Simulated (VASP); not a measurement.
# ZnS: effective masses

ZnS, F-43m (no. 216), 2 atoms in the cell. R2SCAN, effective masses by finite differences; PAW potentials Zn, S (PBE set).

Step in k (1/Å): 0.005.

## Input

INCAR.step1:
```
PREC = Accurate ; ENCUT = 750
EDIFF = 1E-8 ; ISMEAR = 0
SIGMA = 0.02 ; LASPH = T
LREAL = F ; ALGO = Normal
NELM = 120 ; LWAVE = T
LCHARG = F ; NBANDS = 16
KPAR = 2 ; METAGGA = R2SCAN
LMIXTAU = T
```

INCAR.step2, as INCAR.step1 but for:
```
+ ISTART = 1
+ LORBIT = 10
```

INCAR.step3, as INCAR.step2 but for:
```
- LWAVE = T
+ LWAVE = F
```

KPOINTS:
```
Automatic mesh
0
Gamma
  12 12 12
  0 0 0
```

KPOINTS_OPT.step1:
```
path GXWKGLUWLK,UX
16
line-mode
reciprocal
 0.0000000000  0.0000000000  0.0000000000  G
 0.5000000000  0.0000000000  0.5000000000  X

 0.5000000000  0.0000000000  0.5000000000  X
 0.5000000000  0.2500000000  0.7500000000  W

 0.5000000000  0.2500000000  0.7500000000  W
 0.3750000000  0.3750000000  0.7500000000  K

 0.3750000000  0.3750000000  0.7500000000  K
 0.0000000000  0.0000000000  0.0000000000  G

 0.0000000000  0.0000000000  0.0000000000  G
 0.5000000000  0.5000000000  0.5000000000  L

 0.5000000000  0.5000000000  0.5000000000  L
 0.6250000000  0.2500000000  0.6250000000  U

 0.6250000000  0.2500000000  0.6250000000  U
 0.5000000000  0.2500000000  0.7500000000  W

 0.5000000000  0.2500000000  0.7500000000  W
 0.5000000000  0.5000000000  0.5000000000  L

 0.5000000000  0.5000000000  0.5000000000  L
 0.3750000000  0.3750000000  0.7500000000  K

 0.6250000000  0.2500000000  0.6250000000  U
 0.5000000000  0.0000000000  0.5000000000  X
```

KPOINTS_OPT.step2:
```
band edges and their surroundings
46
Reciprocal
  0.0000000000   0.0000000000   0.0000000000 1
  0.0000000000   0.0129010997   0.0129010997 1
 -0.0000000000  -0.0129010997  -0.0129010997 1
  0.0129010997   0.0000000000   0.0129010997 1
 -0.0129010997   0.0000000000  -0.0129010997 1
  0.0129010997   0.0129010997   0.0000000000 1
 -0.0129010997  -0.0129010997   0.0000000000 1
  0.0129010997   0.0129010997   0.0258021994 1
 -0.0129010997   0.0129010997  -0.0000000000 1
  0.0129010997  -0.0129010997   0.0000000000 1
 -0.0129010997  -0.0129010997  -0.0258021994 1
  0.0129010997   0.0258021994   0.0129010997 1
[... 25 lines left out ...]
 -0.0129010997  -0.0258021994  -0.0129010997 1
  0.0258021994   0.0129010997   0.0129010997 1
 -0.0000000000  -0.0129010997   0.0129010997 1
  0.0000000000   0.0129010997  -0.0129010997 1
 -0.0258021994  -0.0129010997  -0.0129010997 1
  0.0091224551   0.0091224551   0.0182449101 1
 -0.0091224551  -0.0091224551  -0.0182449101 1
  0.0148969068   0.0148969068   0.0148969068 1
 -0.0148969068  -0.0148969068  -0.0148969068 1
```

KPOINTS_OPT.step3:
```
band edges and their surroundings
46
Reciprocal
  0.0000000000   0.0000000000   0.0000000000 1
  0.0000000000   0.0021501833   0.0021501833 1
 -0.0000000000  -0.0021501833  -0.0021501833 1
  0.0021501833   0.0000000000   0.0021501833 1
 -0.0021501833   0.0000000000  -0.0021501833 1
  0.0021501833   0.0021501833   0.0000000000 1
 -0.0021501833  -0.0021501833   0.0000000000 1
  0.0021501833   0.0021501833   0.0043003666 1
 -0.0021501833   0.0021501833  -0.0000000000 1
  0.0021501833  -0.0021501833   0.0000000000 1
 -0.0021501833  -0.0021501833  -0.0043003666 1
  0.0021501833   0.0043003666   0.0021501833 1
[... 25 lines left out ...]
 -0.0021501833  -0.0043003666  -0.0021501833 1
  0.0043003666   0.0021501833   0.0021501833 1
 -0.0000000000  -0.0021501833   0.0021501833 1
  0.0000000000   0.0021501833  -0.0021501833 1
 -0.0043003666  -0.0021501833  -0.0021501833 1
  0.0015204092   0.0015204092   0.0030408184 1
 -0.0015204092  -0.0015204092  -0.0030408184 1
  0.0024828178   0.0024828178   0.0024828178 1
 -0.0024828178  -0.0024828178  -0.0024828178 1
```

POSCAR:
```
ZnS
1.0
    0.0000000000      2.7020000000      2.7020000000
    2.7020000000      0.0000000000      2.7020000000
    2.7020000000      2.7020000000      0.0000000000
Zn S
1 1
Direct
    0.7500000000      0.7500000000      0.7500000000
    0.0000000000      0.0000000000      0.0000000000
```

Commands (each step's output is kept before the next begins):
```
cat potpaw_PBE.64/Zn/POTCAR potpaw_PBE.64/S/POTCAR > POTCAR
cp INCAR.step1 INCAR
cp KPOINTS_OPT.step1 KPOINTS_OPT
mpirun -np 2 vasp_std > vasp.out
cp INCAR.step2 INCAR
cp KPOINTS_OPT.step2 KPOINTS_OPT
mpirun -np 2 vasp_std > vasp.out
cp INCAR.step3 INCAR
cp KPOINTS_OPT.step3 KPOINTS_OPT
mpirun -np 2 vasp_std > vasp.out
```

## Result

- Electron density-of-states mass, one valley: 0.192
- Gap between the edges (eV): 2.68

Hole masses (free-electron masses) by Cartesian direction:

| Band | From the edge (eV) | x | y | z | 110 | 111 |
|---|---|---|---|---|---|---|
| 9 | 0.000 | 0.677 | 0.681 | 0.687 | 3.455 | 1.480 |
| 8 | 0.000 | 0.674 | 0.670 | 0.684 | 0.674 | 1.460 |
| 7 | 0.000 | 0.215 | 0.215 | 0.213 | 0.171 | 0.160 |

Electron masses (free-electron masses) by Cartesian direction:

| Band | From the edge (eV) | x | y | z | 110 | 111 |
|---|---|---|---|---|---|---|
| 10 | 0.000 | 0.192 | 0.192 | 0.192 | 0.192 | 0.192 |

The valence top lies at (0, 0, 0) in units of the reciprocal lattice, where 3 bands meet.

The conduction bottom lies at (0, 0, 0) in units of the reciprocal lattice; its principal masses are 0.192, 0.192, 0.192.

Limits: very small steps in k measure the noise of the levels more than their curvature; spin-orbit coupling is left out, which splits the bands that meet at the valence top and changes their masses.

VASP 6.6.1 took 229 s on 2 cores (Intel Xeon 6975P-C (Granite Rapids)), a shared host.
